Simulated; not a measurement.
Input

```yaml
crystal:
  lattice:
    - [3.1219409214, 0.0, 0.0]
    - [-1.5609704607, 2.703680147, 0.0]
    - [0.0, 0.0, 10.5085343425]
  atoms:
    - { symbol: Hg, position: [0.0, 1.0, 0.0] }
    - { symbol: Hg, position: [0.0, 1.0, 0.5] }
    - { symbol: Hg, position: [0.3333333333, 0.6666666667, 0.25] }
    - { symbol: Hg, position: [0.6666666667, 0.3333333333, 0.75] }
hamiltonian:
  xc: lda
  pseudopotentials:
    kind: paw
    paw:
      Hg: "pseudopotentials/Hg.paw"
basis:
  ecutwfc: 420
  fft_grid_basis: typed
kpoints:
  mp_grid: { grid: [15, 15, 4], shift: [0, 0, 0] }
magnetization:
  spin_polarized: false
scf:
  occupations: { method: fermi_dirac, width: 0.1 }
output:
  write_density: true
  write_potential: true
  elf: true
  volumetric_format: npy
```

Terminal output

```
Warning: the record states the generating functional pbe (its physics header spells it `PBE`), which answers neither for hamiltonian.xc's functional nor for the lda family's — results may be inconsistent (PPs are generated against a specific XC)
Engine: dft, aarch64-unknown-linux-gnu
Pseudopotentials: kind: paw
Pseudopotential: Hg, paw, valence charge 20, recommended cutoff 420 eV (normal) 
Functional definition: SPW92
  exchange = slater_x
  correlation = pw_c
Crystal: 4 atoms, lattice volume = 88.700 Å³
Basis set: ecut = 420 eV, 1739 PW (Γ)
Bands: 48, of which v1, the nominal top of the filled ones, is band 40 counted from 1 (39 counted from 0)
Symmetry: 24 space group operations
Space group: P63/mmc (ITA 194), of the structure as read, at distance tolerance 4.5e-5 Å
k-points: 81 of 900
Non-local potential: Hg, projectors of the file, l = 0: 3, l = 1: 2, l = 2: 2, l = 3: 1
PAW form: soft (Blöchl's): semilocal exchange-correlation on the pseudo side does not see the compensation charge
PAW frozen core: Hg, regenerated for the run's functional, and the local potential with it (the file was generated under x = pbe(κ = 0.804, μ = 0.2195149727645171), c = pbe(β = 0.06672455060314922))
PAW one-centre angular grid: Hg, 590 points (default); XC on 64 Gauss nodes
Initial density: superposition of atomic densities (neutral atoms: chi_scale 0, normalization atom), corrected by the library's trained network
Initial wavefunctions: pseudopotential atomic-orbital guess
Functional: x = slater, c = lda
SCF iter   1: F=—  HF=-54089.624231 eV  |F-HF|=—  |Δ(HF+E_count)|=         —  Δρ=5.86e-3  dr2=1.54e-2  ethr=1.77e-3  ⟨swp⟩=6.7  Hψ=13530  notcnv=0  defer=29
SCF iter   2: F=—  HF=-54089.621629 eV  |F-HF|=—  |Δ(HF+E_count)|=   2.60e-3  Δρ=2.90e-3  dr2=2.65e-3  ethr=1.93e-5  ⟨swp⟩=2.2  Hψ=6178  notcnv=0  defer=39
SCF iter   3: F=—  HF=-54089.620910 eV  |F-HF|=—  |Δ(HF+E_count)|=   7.19e-4  Δρ=6.45e-4  dr2=1.20e-4  ethr=3.31e-6  ⟨swp⟩=2.1  Hψ=5436  notcnv=0  defer=39
SCF iter   4: F=—  HF=-54089.620910 eV  |F-HF|=—  |Δ(HF+E_count)|=   5.07e-8  Δρ=8.33e-5  dr2=8.23e-6  ethr=1.50e-7  ⟨swp⟩=1.9  Hψ=6435  notcnv=0  defer=39
SCF iter   5: F=—  HF=-54089.620926 eV  |F-HF|=—  |Δ(HF+E_count)|=   1.63e-5  Δρ=3.18e-5  dr2=9.33e-7  ethr=1.03e-8  ⟨swp⟩=2.3  Hψ=5731  notcnv=0  defer=39
SCF iter   6: F=-54089.620926 eV  HF=-54089.620926 eV  |F-HF|=1.70e-8  |Δ(HF+E_count)|=   8.93e-8  Δρ=7.25e-6  dr2=4.28e-8  ethr=1.25e-10  ⟨swp⟩=5.5  Hψ=14329  notcnv=0
SCF 1 converged in 6 iterations: F = -54089.620926 eV  dr2 = 4.28e-8
SCF converged after 6 iterations
Free energy (F): -54089.620926 eV
Harris-Foulkes:  -54089.620926 eV  (|F-HF|=1.70e-8)
Internal energy: -54089.573134 eV  (E = F + TS)
E sigma→0 (E₀):  -54089.597030 eV
Entropy (-TS):   -0.047792 eV (-11.948 meV/atom)
Fermi energy:    15.629220 eV
--- Per-component energies (eV) ---
  E_band       = -1485.076958
  E_kinetic    = 2421.142141
  E_local      = -9603.183266  (includes V_loc(G=0)·N_el)
  E_nonlocal   = 320.696024
  E_hartree    = 4110.603808
  E_xc         = -878.160000
  E_vxc        = -1050.992623  (∫ρ·V_xc dr)
  E_paw        = -38621.716329  (= ΣΔE_a)
  E_vpaw       = -1793.928647  (= ΣTr[D̂ρ^β])
  E_aug_tail   = 0.003405  (compensation charges beyond the density's cutoff)
  E_ewald      = -11841.263289
  E_core_change = 2.304371  (= ΣΔE_core)
  E_smearing   = -0.047792  (= −TS)
  E_closure    = -0.000000  (closes the sum)
  Σ components = -54089.620926   (vs F -54089.620926, Δ=0.00e0)
--- Band table (eV; the first three rows and the last of 81) ---
  k-point 0: bands = ["-99.3198", "-99.3197", "-99.3057", "-99.3056", "-47.6244", "-47.6082", "-47.5967", "-47.5902", "-47.5902", "-47.5896", "-47.5896", "-47.5804", "-47.5743", "-47.5743", "-47.5736", "-47.5736", "6.0939", "7.2081", "7.2227", "7.3262", "8.4606", "8.5638", "8.5638", "8.5873", "8.5873", "8.6840", "8.6840", "8.7262", "8.7262", "8.8526", "8.8632", "9.2023", "9.2023", "9.4403", "9.4403", "9.5664", "9.5664", "9.8462", "9.8462", "13.6577", "13.9020", "21.9743", "21.9811", "28.4005", "28.4913", "28.9030", "28.9030", "29.2268"]
  k-point 1: bands = ["-99.3198", "-99.3197", "-99.3057", "-99.3056", "-47.6228", "-47.6124", "-47.5925", "-47.5901", "-47.5901", "-47.5897", "-47.5897", "-47.5820", "-47.5742", "-47.5742", "-47.5737", "-47.5737", "6.1927", "6.8723", "7.3373", "7.3522", "8.4524", "8.5198", "8.5769", "8.5769", "8.6016", "8.6016", "8.6671", "8.6671", "8.7056", "8.7056", "9.2304", "9.2304", "9.3818", "9.3818", "9.6260", "9.6357", "9.6357", "9.8173", "9.8173", "12.1540", "15.6011", "19.7266", "24.2798", "28.1910", "28.4679", "28.7297", "29.0059", "29.0059"]
  k-point 2: bands = ["-99.3197", "-99.3197", "-99.3056", "-99.3056", "-47.6185", "-47.6185", "-47.5899", "-47.5899", "-47.5899", "-47.5899", "-47.5863", "-47.5863", "-47.5739", "-47.5739", "-47.5739", "-47.5739", "6.4742", "6.4742", "7.3599", "7.3599", "8.4466", "8.4466", "8.6071", "8.6071", "8.6071", "8.6071", "8.6636", "8.6636", "8.6636", "8.6636", "9.2985", "9.2985", "9.2985", "9.2985", "9.7389", "9.7389", "9.7389", "9.7389", "10.7566", "10.7566", "17.5890", "17.5890", "26.4910", "26.4910", "28.6092", "28.6092", "29.2891", "29.2891"]
  k-point 80: bands = ["-99.3183", "-99.3183", "-99.3042", "-99.3042", "-47.6214", "-47.6214", "-47.6203", "-47.6203", "-47.6107", "-47.6107", "-47.6038", "-47.6038", "-47.5952", "-47.5952", "-47.5897", "-47.5897", "7.9487", "7.9487", "8.1426", "8.1426", "8.4142", "8.4142", "8.5323", "8.5323", "8.7541", "8.7541", "8.7612", "8.7612", "9.1312", "9.1312", "9.3225", "9.3225", "9.7599", "9.7599", "9.8370", "9.8370", "14.9688", "14.9688", "15.0406", "15.0406", "16.9044", "16.9044", "18.7645", "18.7645", "19.6114", "19.6114", "19.7505", "19.7505"]
```

Cost: the run behind this (4 atoms in its input) took 8.1 s of wall time on 2 threads of Arm Neoverse V1. The host was shared, so the time is rough. The program was a development build.
